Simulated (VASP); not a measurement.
# PbTe, relaxation of the cell: which settings are enough?

PbTe, P1 (no. 1), 2 atoms in the cell. PBE, relaxation of the cell; PAW potentials Pb_d, Te (PBE set). VASP 6.6.1.

Wanted: cell lengths a, b, c within 0.2 %; volume within 0.4 %.

Cell lengths a, b, c: deviations are given in % of the longest one.

The series start from Relaxations run in a row: 2; Cutoff ENCUT (eV): 350; Force threshold EDIFFG (eV/Å): -0.01; Relaxation method: conjugate gradient, POTIM 0.5; Precision mode: Accurate. Each series keeps the choices made before it, and each single choice may use up half of a tolerance. Times cover all steps of a run.

## Relaxations run in a row

| Relaxations run in a row | Cell lengths a, b, c, largest deviation against the largest value | Volume (Å³/atom) | Time (s) |
|---|---|---|---|
| 1 | 0.073 % | 35.27 | 36 |
| 2 | 0 % | 35.22 | 42 |
| 3 (reference) | 0 % | 35.22 | 53 |

Chosen: 1, the loosest value from which every tighter one stays within half of the tolerance.

## Cutoff ENCUT (eV)

| Cutoff ENCUT (eV) | Cell lengths a, b, c, largest deviation against the largest value | Volume (Å³/atom) | Time (s) |
|---|---|---|---|
| 200 | 2.9 % | 32.6 | 37 |
| 250 | 0.043 % | 35.45 | 17 |
| 300 | 0.26 % | 35.17 | 29 |
| 350 | 0.18 % | 35.27 | 36 |
| 400 | 0.027 % | 35.45 | 35 |
| 450 | 0.024 % | 35.47 | 36 |
| 500 (reference) | 0 % | 35.45 | 48 |

Chosen: 400.

## Force threshold EDIFFG (eV/Å)

| Force threshold EDIFFG (eV/Å) | Cell lengths a, b, c, largest deviation against the largest value | Volume (Å³/atom) | Time (s) |
|---|---|---|---|
| -0.05 | 0.45 % | 35.4 | 23 |
| -0.02 | 0.31 % | 35.43 | 26 |
| -0.01 | 0.12 % | 35.45 | 35 |
| -0.005 | 0.12 % | 35.45 | 32 |
| -0.002 (reference) | 0 % | 35.51 | 100 |

Chosen: -0.002; the next looser run is off by more than half of the tolerance, so convergence isn't shown beyond this value.

## Relaxation method

| Relaxation method | Cell lengths a, b, c, largest deviation against the largest value | Volume (Å³/atom) |
|---|---|---|
| conjugate gradient, POTIM 0.5 | 0 % | 35.51 |
| conjugate gradient, POTIM 0.2 | 0.016 % | 35.51 |
| conjugate gradient, POTIM 1.0 | 0.009 % | 35.52 |
| quasi-Newton, POTIM 0.5 | no result | no result |
| quasi-Newton, POTIM 0.5, at least 5 electronic steps | no result | no result |
| velocity quench, POTIM 0.1 | 0.035 % | 35.49 |

Chosen: conjugate gradient, POTIM 0.5.

## Precision mode

| Precision mode | Cell lengths a, b, c, largest deviation against the largest value | Volume (Å³/atom) | Time (s) |
|---|---|---|---|
| Accurate | 0 % | 35.51 | 100 |
| Normal | 0.009 % | 35.51 | 42 |
| High | 0.014 % | 35.5 | 64 |

Chosen: Normal, the fastest of those that stay within half of the tolerance.

## All choices together

| Input | Cell lengths a, b, c, largest deviation against the largest value | Volume (Å³/atom) | Time (s) |
|---|---|---|---|
| the program's own cutoff and thresholds (naive) | 0.67 % | 34.91 | 16 |
| chosen settings | 0.038 % | 35.51 | 42 |
| reference settings throughout | 0 % | 35.51 | 135 |

The chosen settings stay within the tolerance of the reference run, but the reference itself isn't shown to be converged in: Force threshold EDIFFG (eV/Å).

Values of the reference run: Cell lengths a, b, c: 4.642, 4.65, 4.651 Å.

## The input

INCAR.step1:
```
PREC     = Normal         # precision mode
ENCUT    = 400            # plane-wave cutoff, eV
EDIFF    = 1E-7           # SCF threshold, eV
ISMEAR   = 0              # smearing method
SIGMA    = 0.05           # smearing width, eV
LREAL    = F              # projectors in reciprocal space
LASPH    = T              # aspherical terms in the spheres
NELM     = 100            # most SCF steps
ALGO     = Normal         # electronic algorithm
LWAVE    = F              # write WAVECAR
LCHARG   = F              # write CHGCAR
IBRION   = 2              # ionic algorithm
NSW      = 80             # ionic steps
ISIF     = 3              # what is computed and relaxed
EDIFFG   = -0.002         # ionic threshold
POTIM    = 0.5            # step
ISYM     = 0            
KPAR     = 4             
```

INCAR.step2, as INCAR.step1 but for:
```
- IBRION = 2
- NSW = 80
- ISIF = 3
- EDIFFG = -0.002
- POTIM = 0.5
+ NSW = 0
+ ISIF = 2
```

KPOINTS:
```
k-points
0
Gamma
  5 5 5
```

POSCAR.step1:
```
TePb
1.0
   -0.0136000000      3.3504700000      3.3290910000
    3.3039490000      0.0107910000      3.3046990000
    3.2985130000      3.3206420000      0.0162280000
Pb Te
1 1
Direct
   -0.0049540000      0.0043330000      0.0045060000
    0.5049540000      0.4956670000      0.4954940000
```

POSCAR.step2:
```
TePb
1.0
   -0.0020589861      3.2833576203      3.2837871365
    3.2939449862     -0.0002476003      3.2819489723
    3.2939095861      3.2816331868     -0.0001697652
Pb Te
1 1
Direct
    0.9906990851      0.0079929263      0.0082385011
    0.5093009149      0.4920070737      0.4917614989
```

Commands (each step's output is kept before the next begins):
```
cat potpaw_PBE.64/Pb_d/POTCAR potpaw_PBE.64/Te/POTCAR > POTCAR
cp INCAR.step1 INCAR
cp POSCAR.step1 POSCAR
mpirun -np 4 vasp_std > vasp.out
# POSCAR: the CONTCAR of the step before
cp INCAR.step2 INCAR
cp POSCAR.step2 POSCAR
mpirun -np 4 vasp_std > vasp.out
```

Limits: the start was distorted on purpose (volume up by 6 %, random strain, atoms moved at random), so the space group given is the start's and not the crystal's.

The chosen input took VASP 6.6.1 42 s on 4 cores (Intel Xeon 6975P-C (Granite Rapids)), a shared host.

## An input that fails: cell relaxed at a low cutoff (with PREC = Low)

It runs to its end, but against the unchanged starting input it is off by 4.3 % in the cell lengths a, b, c, 12 % in the volume.

Changes against the starting input:
```
(all steps)
- PREC = Accurate
- ENCUT = 350
+ PREC = Low
+ ENCUT = 200
(POSCAR.step3)
-   -0.0021208101      3.2792924992      3.2793524752
-    3.2797854907      0.0011388493      3.2760710837
-    3.2790878066      3.2754585955      0.0018756896
+   -0.0033823059      3.1514556116      3.1502968920
+    3.1387030741      0.0082184633      3.1386397262
+    3.1352342437      3.1364352423      0.0117320061
-    0.9948768569      0.0044520840      0.0045862158
-    0.5051231431      0.4955479160      0.4954137842
+    0.9999368079      0.0000585309      0.0000169839
+    0.5000631921      0.4999414691      0.4999830161
```
